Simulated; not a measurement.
input.yaml

```yaml
crystal:
  lattice:
    - [-3.2438795539, 3.2433718154, 1.2486228119]
    - [3.2433718154, -3.2438795539, 1.2486228119]
    - [1.8153039722, 1.8153039722, -1.2495527359]
  atoms:
    - { symbol: V, position: [6.6417e-06, 0.9999933583, 1.0] }
    - { symbol: V, position: [0.7499933583, 0.2500066417, 0.5] }
hamiltonian:
  xc: pbesol
  pseudopotentials:
    kind: paw
    paw:
      V: "pseudopotentials/V.paw"
basis:
  ecutwfc: 420
  fft_grid_basis: typed
kpoints:
  mp_grid: { grid: [17, 17, 14], shift: [0, 0, 0] }
magnetization:
  spin_polarized: false
scf:
  occupations: { method: fermi_dirac, width: 0.1 }
  lower_state_search: "off"
output:
  stress: true
  write_density: true
  write_potential: true
  elf: true
  volumetric_format: npy
```

Terminal output

```
Warning: the record states the generating functional pbe (its physics header spells it `PBE`), which answers neither for hamiltonian.xc's functional nor for the pbesol family's — results may be inconsistent (PPs are generated against a specific XC)
Engine: dft, aarch64-unknown-linux-gnu
Pseudopotentials: kind: paw
Pseudopotential: V, paw, valence charge 13, recommended cutoff 420 eV (normal) 
Functional definition: PBEsol
  exchange = pbesol_x
  correlation = pbesol_c
Crystal: 2 atoms, lattice volume = 29.404 Å³
Basis set: ecut = 420 eV, 579 PW (Γ)
Bands: 17, of which v1, the nominal top of the filled ones, is band 13 counted from 1 (12 counted from 0)
Symmetry: 4 space group operations
Space group: C2/c (ITA 15), of the structure as read, at distance tolerance 3.1e-5 Å
k-points: 1080 of 4046
Non-local potential: V, projectors of the file, l = 0: 3, l = 1: 2, l = 2: 3, l = 3: 1
PAW form: soft (Blöchl's): semilocal exchange-correlation on the pseudo side does not see the compensation charge
PAW frozen core: V, regenerated for the run's functional, and the local potential with it (the file was generated under x = pbe(κ = 0.804, μ = 0.2195149727645171), c = pbe(β = 0.06672455060314922))
PAW one-centre angular grid: V, 590 points (default); XC on 64 Gauss nodes
Initial density: superposition of atomic densities (neutral atoms: chi_scale 0, normalization atom), corrected by the library's trained network
Initial wavefunctions: pseudopotential atomic-orbital guess
Functional: x = pbesol(κ = 0.804, μ = 0.12345679012345678), c = pbesol(β = 0.046)
SCF iter   1: F=—  HF=-5770.218162 eV  |F-HF|=—  |Δ(HF+E_count)|=         —  Δρ=8.74e-3  dr2=1.51e-2  ethr=1.77e-3  ⟨swp⟩=3.8  Hψ=67357  notcnv=0
SCF iter   2: F=—  HF=-5770.214272 eV  |F-HF|=—  |Δ(HF+E_count)|=   3.89e-3  Δρ=3.15e-3  dr2=1.91e-3  ethr=5.82e-5  ⟨swp⟩=2.8  Hψ=36513  notcnv=0
SCF iter   3: F=—  HF=-5770.213756 eV  |F-HF|=—  |Δ(HF+E_count)|=   5.15e-4  Δρ=4.60e-4  dr2=1.94e-5  ethr=7.35e-6  ⟨swp⟩=2.1  Hψ=25333  notcnv=0
SCF iter   4: F=—  HF=-5770.213758 eV  |F-HF|=—  |Δ(HF+E_count)|=   2.15e-6  Δρ=1.09e-4  dr2=2.29e-6  ethr=7.45e-8  ⟨swp⟩=2.0  Hψ=32723  notcnv=0
SCF iter   5: F=—  HF=-5770.213759 eV  |F-HF|=—  |Δ(HF+E_count)|=   2.34e-7  Δρ=2.70e-5  dr2=2.46e-7  ethr=8.79e-9  ⟨swp⟩=2.2  Hψ=26441  notcnv=0
SCF iter   6: F=—  HF=-5770.213759 eV  |F-HF|=—  |Δ(HF+E_count)|=   9.22e-8  Δρ=1.93e-5  dr2=4.61e-7  ethr=3.85e-10  ⟨swp⟩=8.0  Hψ=109914  notcnv=0
SCF iter   7: F=-5770.213759 eV  HF=-5770.213759 eV  |F-HF|=1.57e-10  |Δ(HF+E_count)|=   1.21e-7  Δρ=1.43e-6  dr2=2.79e-10  ethr=3.85e-10  ⟨swp⟩=4.8  Hψ=95224  notcnv=0
SCF 1 converged in 7 iterations: F = -5770.213759 eV  dr2 = 2.79e-10
SCF converged after 7 iterations
Free energy (F): -5770.213759 eV
Harris-Foulkes:  -5770.213759 eV  (|F-HF|=1.57e-10)
Internal energy: -5770.114840 eV  (E = F + TS)
E sigma→0 (E₀):  -5770.164299 eV
Entropy (-TS):   -0.098919 eV (-49.459 meV/atom)
Fermi energy:    14.917031 eV
--- Per-component energies (eV) ---
  E_band       = -332.854368
  E_kinetic    = 668.134351
  E_local      = -1925.151257  (includes V_loc(G=0)·N_el)
  E_nonlocal   = -88.107942
  E_hartree    = 866.572005
  E_xc         = -257.232713
  E_vxc        = -327.408797  (∫ρ·V_xc dr)
  E_paw        = -2172.063191  (= ΣΔE_a)
  E_vpaw       = -393.465882  (= ΣTr[D̂ρ^β])
  E_aug_tail   = 0.000523  (compensation charges beyond the density's cutoff)
  E_ewald      = -2862.565973
  E_core_change = 0.299358  (= ΣΔE_core)
  E_smearing   = -0.098919  (= −TS)
  E_closure    = -0.000000  (closes the sum)
  Σ components = -5770.213759   (vs F -5770.213759, Δ=0.00e0)
--- Stress (GPa, compression-positive) ---
      -17.468323      -0.431073       0.016042
       -0.431073     -17.468323       0.016042
        0.016042       0.016042     -17.165389
  P = ⅓ Tr σ = -17.3673 GPa (-173.673 kbar)
--- Band table (eV; the first three rows and the last of 1080) ---
  k-point 0: bands = ["-48.7798", "-48.6608", "-23.0158", "-22.5041", "-22.3723", "-22.3626", "-22.1018", "-22.1001", "8.4005", "11.8891", "14.2555", "14.2766", "15.4142", "15.5534", "15.5733", "16.6287", "16.6295"]
  k-point 1: bands = ["-48.7756", "-48.6595", "-23.0055", "-22.5227", "-22.3946", "-22.3690", "-22.1039", "-22.1026", "8.5382", "12.0056", "14.1913", "14.2406", "15.1691", "15.4609", "15.6268", "16.6922", "16.6938"]
  k-point 2: bands = ["-48.7634", "-48.6561", "-22.9751", "-22.5744", "-22.4569", "-22.3880", "-22.1099", "-22.1097", "8.9398", "12.3325", "14.0175", "14.1337", "14.6812", "15.2055", "15.8030", "16.8748", "16.8776"]
  k-point 1079: bands = ["-48.6641", "-48.6641", "-22.9732", "-22.9732", "-22.5036", "-22.5036", "-22.1569", "-22.1569", "11.8372", "11.8372", "13.4297", "13.4297", "15.7170", "15.7170", "17.1907", "17.1907", "18.0292"]
```

The PBEsol equation of state behind this (2 atoms in its input) took 29 s of wall time on 2 threads of Arm Neoverse V1. The host was shared, so the time is rough. The program was a development build.
